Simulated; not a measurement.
Two states of Gd2AlOs2

```xyz
5
Lattice="-2.1471 2.8810 4.4674 4.2898 0.0008 -0.0026 2.1481 2.8774 -4.4646" Properties=species:S:1:pos:R:3 pbc="T T T"
Os    2.2645    4.0629    0.0759
Os    1.9102    1.5745    0.0903
Al    4.0468    5.5912    0.1635
Gd    4.2322    2.9739   -1.5926
Gd    0.1203    2.9885    1.6912
```

Level: PBE; 420 eV; 4×5×4 (shifted by 0.5, 0.5, 0 steps) mesh; fermi-dirac occupations (width 0.1 eV); the program, fixed geometry.

State A: Gd4 down, Gd5 up (collinear spin). State B: Gd4 up, Gd5 up (collinear spin).

Problem. Which state is lower, and how do they differ?

Solution. State B is lower by 1.3 meV an atom at zero smearing. So small a gap isn't resolved on this mesh where a state is a metal.

```json
{"state": "A", "free energy (meV/atom)": "1.1", "largest moment in a small sphere (μB)": "6.92", "net moment (μB/cell)": "0.01", "gap on mesh (eV)": "metal", "pressure (GPa)": "-0.1", "largest force (eV/Å)": "2.98"}
{"state": "B", "free energy (meV/atom)": "0.0", "largest moment in a small sphere (μB)": "6.93", "net moment (μB/cell)": "14.03", "gap on mesh (eV)": "metal", "pressure (GPa)": "-0.1", "largest force (eV/Å)": "2.98"}
```

Origin: a cell with some sites substituted, so it need not be a known compound. Caveats: the k mesh is coarse if the cell is a metal; atoms or cell far from equilibrium; f shells without a U or exact exchange are poorly placed.

Time and hardware: of two timed runs behind this (inputs of 5 atoms), the shorter took 28 s of wall time and the longer 39 s, on one thread (processor not recorded). The program was a development build.
